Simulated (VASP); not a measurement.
Input of a VASP 6.6.1 run:

INCAR

```
SYSTEM = Zn2SnN2
ALGO = Fast
EDIFF = 1E-5
ENCUT = 520
GGA = PE
ISIF = 2
ISMEAR = 0
LASPH = .True.
LCHARG = .False.
LREAL = Auto
LWAVE = .False.
NELM = 80
PREC = Normal
SIGMA = 0.15
```

File KPOINTS:

```
k-points
0
Gamma
  7 7 4
  0 0 0
```

POSCAR

```
Zn2SnN2
1.0
    3.5121010000      0.0000000000      0.0000000000
   -3.5121000000      6.0831380000      0.0000000000
    0.0000000000      0.0000000000      6.4923400000
Zn Sn N
4 2 4
Direct
    0.3333330000      0.3333335000      0.6414990000
    0.3333330000      0.8333335000      0.6414990000
    0.6666670000      0.1666665000      0.3585010000
    0.6666670000      0.6666665000      0.3585010000
    0.0000000000      0.0000000000      0.0000000000
    0.0000000000      0.5000000000      0.0000000000
    0.6666670000      0.1666665000      0.7119410000
    0.6666670000      0.6666665000      0.7119410000
    0.3333330000      0.3333335000      0.2880590000
    0.3333330000      0.8333335000      0.2880590000
```

Potentials or basis: VASP PAW PBE potentials, release 64 (Zn, Sn_d, N).

The run is started by

```bash
$ cat potpaw_PBE.64/Zn/POTCAR potpaw_PBE.64/Sn_d/POTCAR potpaw_PBE.64/N/POTCAR > POTCAR
$ mpirun -np 1 vasp_std > vasp.out
```

Q: Estimate the band gap on the k mesh.

A: None (metal or under the smearing width).

Q: Predict the largest force.

A: 0.015 eV/Å.

Q: Estimate the pressure.

A: -0.1 GPa.

Forces on the atoms (eV/Å):
```
Zn   0.000 -0.002 -0.001
Zn   0.000 -0.002 -0.001
Zn   0.000  0.002  0.001
Zn   0.000  0.002  0.001
Sn   0.000  0.000  0.000
Sn   0.000  0.000  0.000
N    0.000  0.004 -0.015
N    0.000  0.004 -0.015
N    0.000 -0.004  0.015
N    0.000 -0.004  0.015
```

The PBE single point behind this (10 atoms in its input) took 2.7 min of wall time on one MPI rank of AMD EPYC 9R45 (Zen 5). The host was shared with other jobs.
